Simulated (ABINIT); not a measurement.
The system is CrN.

```
Cr N
1.0
     2.60648    0.00000    0.00000
     0.00000    2.60648    0.00000
     0.00000    0.00000    2.60648
Cr N
1 1
Direct
  0.00000 0.00000 0.00000
  0.50000 0.50000 0.50000
```

The cell comes from a database or a generator and needn't be the stable form of this composition.

Base run:

```yaml
Program: ABINIT 10.8.3 (patched build)
Functional: PBEsol
Potentials_or_basis: JTH PAW PBE v2.0
Cutoff: 707 eV
k_mesh: 10 × 10 × 10
Occupations: fermi-dirac, width 0.05 eV
Spin: collinear spin, ferromagnetic start
Starting_moments: "[3.0, 0.0] μB"
Hubbard_terms: Cr d U = 0 eV
```

Its results: band gap on the k mesh none (metal or under the smearing width); pressure -36.7 GPa; net moment 1.08 μB per cell; site moments Cr +1.19; N -0.13 μB.

Question: The run is repeated on the same cell with these changes: hubbard terms from Cr d U = 0 eV to Cr d U = 8 eV. What comes out?

Answer: Band gap on the k mesh none (metal or under the smearing width); pressure 18.8 GPa; net moment 3.02 μB per cell; site moments Cr +3.45; N -0.43 μB.

Caveats: the PAW data sets were made with another functional, which shifts forces and pressure a little; a cell with one magnetic atom can't hold antiferromagnetic order, which such compounds often take; the pressure on the cell as given is tens of GPa (some runs).

Of two timed runs behind this (PBEsol+U single point; inputs of 2 atoms), the shorter needed 58 s of wall time and the longer 74 s, on one thread of Arm Neoverse V2. Launch command: `abinit run.abi > log 2>&1`. The hosts were shared, so the times are rough.
